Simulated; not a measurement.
Equation of state of arsenic, fcc

Method: DFT, LDA (PW92), plane waves (420 eV) with PAW, scalar-relativistic. (PAW data from PBE, frozen cores regenerated.)

The cell is scaled uniformly from the relaxed one, with fractional coordinates and shape fixed. Energies are extrapolated to zero smearing, pressures are those at the given smearing. Magnetic state: spin not included.

```tsv
V (Å³/atom)	E − E₀ (meV/atom)	P (GPa)
15.969	95.5	15.66
16.694	39.7	9.34
17.420	9.3	4.22
18.146	-0.1	0.02
18.872	8.0	-3.43
19.598	30.4	-6.22
20.324	64.2	-8.48
```

Q: Fit a third-order Birch-Murnaghan equation.

A: V₀ = 18.15 Å³/atom, B₀ = 95 GPa, B₀′ = 3.9.

Timing: 7 timed runs behind this took 0.79 to 1.2 s of wall time each (median 0.95 s), on 2 threads of Arm Neoverse V1. The hosts were shared, and the program was a development build.
